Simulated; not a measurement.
**Two states of RbVF$_{3}$**

```
CELL_PARAMETERS angstrom
4.12726 0.00638 -0.00072
0.00638 4.13126 -0.00216
-0.00077 -0.00232 4.43981
ATOMIC_POSITIONS crystal
Rb 0.99333 0.02478 0.01931
V 0.51165 0.50520 0.53799
F 0.50110 0.48992 0.95324
F 0.46564 0.03031 0.46378
F 0.05812 0.56750 0.49946
```

Single point with PBE, with U_eff = 6.83 eV on V d, V = 0.68 eV between V d and F p within 2.214 Å (all-electron-ortho-atomic projectors). Cutoff 420 eV, PAW datasets, 4×4×4 (shifted by 0.5, 0.5, 0 steps) k mesh, fermi-dirac filling (width 0.1 eV).

State A: V2 up (collinear spin). State B: no moments (no spin polarisation).

Problem. Compare the two self-consistent states.

Solution. State A is lower by 766.4 meV an atom at zero smearing; in free energy at this smearing B lies +757.7 meV an atom from A.

```
state  free energy (meV/atom)  largest moment in a small sphere (μB)  net moment (μB/cell)  gap on mesh (eV)  pressure (GPa)  largest force (eV/Å)
    A                     0.0                                   2.04                  3.00              4.24            10.8                  4.42
    B                   757.7                                   0.00                  0.00             metal             9.6                  3.76
```

Origin: a cell with some sites substituted, so it need not be a known compound. Caveats: an odd or shifted mesh can miss the band edges, so this level's true gap may be smaller; atoms or cell far from equilibrium; odd electron count without spin polarisation, so a magnetic state may lie lower; the Fermi level lies in a narrow band between gaps, which spin or distortion may split; the k mesh is coarse if the cell is a metal.

Cost: of two timed runs behind this (inputs of 5 atoms), the shorter took 74 s of wall time and the longer 1.8 min, on one thread (processor not recorded). The program was a development build.
